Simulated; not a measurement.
# Relaxing phosphorus (diamond)

Method: DFT, LDA (PW92), plane waves (420 eV) with PAW, scalar-relativistic. The PAW files were generated under PBE, with cores re-solved for the functional.

k-point mesh 10×10×10, Fermi-Dirac smearing 0.1 eV, no spin polarisation. Cell and atoms relax.

Starting structure:

```
P
1.0
     0.00000    2.73910    2.73910
     2.73910    0.00000    2.73910
     2.73910    2.73910    0.00000
P
2
Cartesian
  0.6848 0.6848 0.6848
  4.7934 4.7934 4.7934
```

Q: What cell does the relaxation end in?

A: Fd-3m with a = 5.341 Å; 19.04 Å³ per atom against 20.55 at the start (-7.3 %).

Q: How much energy does the relaxation gain?

A: 17.8 meV per atom.

Timing: the run behind this (2 atoms in its input) took 1.9 s of wall time on 2 threads of Intel Xeon Platinum 8559C (Emerald Rapids). The host was shared with other jobs. The program was a development build.
